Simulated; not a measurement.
## What a trial cell of Al3C relaxes into

All numbers below come from DFT PBE, scalar-relativistic, plane waves, PAW.

The start puts Al3C on the Li3N structure type (P6/mmm, No. 191), with C in place of N, Al in place of Li, at a guessed volume.

The final relaxation ran on this input, with the default PAW datasets:

```yaml
crystal:
  lattice:
    - [4.5035729692, 0.0, 0.0]
    - [-2.2517864846, 3.9002085991, 0.0]
    - [0.0, 0.0, 3.6930556104]
  atoms:
    - { symbol: Al, position: [0.0, 0.0, 0.5] }
    - { symbol: Al, position: [0.3333333333, 0.6666666667, 0.0] }
    - { symbol: Al, position: [0.6666666667, 0.3333333333, 0.0] }
    - { symbol: C, position: [0.0, 0.0, 0.0] }
basis:
  ecutwfc: 420
kpoints:
  mp_grid: { grid: [12, 12, 12] }
hamiltonian:
  xc: pbe
scf:
  occupations: { method: gaussian, width: 0.1 }
output:
  forces: true
  stress: true
  eigenvalues: true
relax:
  adjacent_minimum: "off"
  f_tol: 0.01
  max_steps: 80
  cell: { stress_tol: 0.05 }
```

Launched as:

```bash
dft run input.yaml --threads 1 --pin off --max-ram 2560MiB --backend cpu --events-out ev --progress --plain --runs-dir out
```

The run took 33 s on 1 thread of Arm Neoverse V1, with other jobs on the host, peak memory 0.38 GiB.

End of the output:

```
SCF converged after 8 iterations
Free energy (F): -1859.964025 eV
Harris-Foulkes:  -1859.964025 eV  (|F-HF|=4.55e-13)
Internal energy: -1859.958799 eV  (E = F + TS)
E sigma→0 (E₀):  -1859.961412 eV
Entropy (-TS):   -0.005226 eV (-1.307 meV/atom)
Fermi energy:    6.783284 eV
--- Per-component energies (eV) ---
  E_band       = 19.209642
  E_kinetic    = 151.121059
  E_local      = -147.593815  (includes V_loc(G=0)·N_el)
  E_nonlocal   = 59.170463
  E_hartree    = 58.145554
  E_xc         = -164.904967
  E_vxc        = -143.256259  (∫ρ·V_xc dr)
  E_paw        = -1500.349291  (= ΣΔE_a)
  E_vpaw       = -16.522914  (= ΣTr[D̂ρ^β])
  E_aug_tail   = -0.000001  (compensation charges beyond the density's cutoff)
  E_ewald      = -315.547802
  E_smearing   = -0.005226  (= −TS)
  E_closure    =  0.000000  (closes the sum)
  Σ components = -1859.964025   (vs F -1859.964025, Δ=0.00e0)
--- Forces (eV/Å), atoms counted from 1 ---
  atom   1  Al     0.00000000     0.00000000     0.00000000
  atom   2  Al     0.00000000     0.00000000     0.00000000
  atom   3  Al     0.00000000     0.00000000     0.00000000
  atom   4  C      0.00000000     0.00000000     0.00000000
  max |Σ_I F_I| component: 3.70e-17 eV/Å
--- Stress (GPa, compression-positive) ---
        0.009844       0.000000       0.000000
        0.000000       0.009844       0.000000
        0.000000       0.000000      -0.012791
  P = ⅓ Tr σ = 0.0023 GPa (0.023 kbar)
--- Relaxed structure (4 steps of the walk, 4 accepted, 1 SCFs on fresh bases) ---
  F+E_penalty+E_count = -1859.96402518 eV   max|allowed force component| = 4.256e-16 eV/Å   (the final SCF, on the basis selected at the relaxed cell)
  cell:  # Å, volume = 65.4576 Å³
    - [4.524173, 0.000000, 0.000000]
    - [-2.262086, 3.918048, 0.000000]
    - [0.000000, 0.0, 3.692762]
  atoms:
    - { symbol: Al, position: [0.000000, 0.000000, 0.5] }
    - { symbol: Al, position: [0.333333, 0.666667, 0.000000] }
    - { symbol: Al, position: [0.666667, 0.333333, 0.000000] }
    - { symbol: C, position: [0.000000, 0.000000, 0.000000] }
```

Total energies depend on the potentials used, so only differences within one code and one set of settings carry meaning.

The result has space group P6/mmm (No. 191). Al on Wyckoff site b (1 atom of the primitive cell) has 2 C at 1.85 Å; Al on Wyckoff site c (2 atoms of the primitive cell) is coordinated by 3 C at 2.61 Å and 3 Al at 2.61 Å; C is coordinated by 2 Al at 1.85 Å.

Against the elements it lies at 0.87 eV/atom. Energies over the elements count from the elements' standard structures at the same level, with no empirical corrections.

The k mesh leaves about 4 meV/atom of noise in metals.

Symmetry constrained the relaxation, so the result can be a saddle point.